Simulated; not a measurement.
**Cutoff convergence: YbS**

System: YbS (rock salt type, first atom moved by 0.06 Å along [111]), 2 atoms in the cell.

```
CELL_PARAMETERS angstrom
0.00000 2.84000 2.84000
2.84000 0.00000 2.84000
2.84000 2.84000 0.00000
ATOMIC_POSITIONS crystal
Yb 0.00610 0.00610 0.00610
S 0.50000 0.50000 0.50000
```

Theory: HSE06, plane waves, PAW datasets (generated soft set 1).

Exchange singularity: Wigner-Seitz; k-mesh 4×4×4 Γ-centred; Fermi–Dirac smearing of 0.05 eV; no spin polarisation; no spin–orbit coupling.

```json
{"cutoff (eV)": "280", "E − E(top) (meV/atom)": "127.9", "pressure at fixed basis (GPa)": "-8.07", "corrected pressure (GPa)": "1.71", "rms force change (meV/Å)": "9.5"}
{"cutoff (eV)": "300", "E − E(top) (meV/atom)": "35.6", "pressure at fixed basis (GPa)": "-1.37", "corrected pressure (GPa)": "1.35", "rms force change (meV/Å)": "5.7"}
{"cutoff (eV)": "320", "E − E(top) (meV/atom)": "14.5", "pressure at fixed basis (GPa)": "0.56", "corrected pressure (GPa)": "1.28", "rms force change (meV/Å)": "2.1"}
{"cutoff (eV)": "340", "E − E(top) (meV/atom)": "9.5", "pressure at fixed basis (GPa)": "1.03", "corrected pressure (GPa)": "1.24", "rms force change (meV/Å)": "1.2"}
{"cutoff (eV)": "380", "E − E(top) (meV/atom)": "6.2", "pressure at fixed basis (GPa)": "1.09", "corrected pressure (GPa)": "1.22", "rms force change (meV/Å)": "0.5"}
{"cutoff (eV)": "420", "E − E(top) (meV/atom)": "3.4", "pressure at fixed basis (GPa)": "1.10", "corrected pressure (GPa)": "1.22", "rms force change (meV/Å)": "0.0"}
{"cutoff (eV)": "480", "E − E(top) (meV/atom)": "0.9", "pressure at fixed basis (GPa)": "1.17", "corrected pressure (GPa)": "1.22", "rms force change (meV/Å)": "0.2"}
{"cutoff (eV)": "560", "E − E(top) (meV/atom)": "0.0", "pressure at fixed basis (GPa)": "1.21", "corrected pressure (GPa)": "1.22", "rms force change (meV/Å)": "0.0"}
```

Against the 560 eV run, total energies lie within 1 meV/atom from 480 eV on. Forces lie within 5 meV/Å (rms) from 320 eV on. The pressure at a fixed basis moves by -9.28 GPa at 280 eV.

The k-mesh is modest, so these values aren't fully converged in k.

Run times: of two of the runs behind this (inputs of 2 atoms), the shorter took 22 s of wall time and the longer 38 s, on one thread (processor not recorded). Launch command: `dft run input.yaml --threads 1`. The hosts were shared, so the times are rough. The program was a development build.
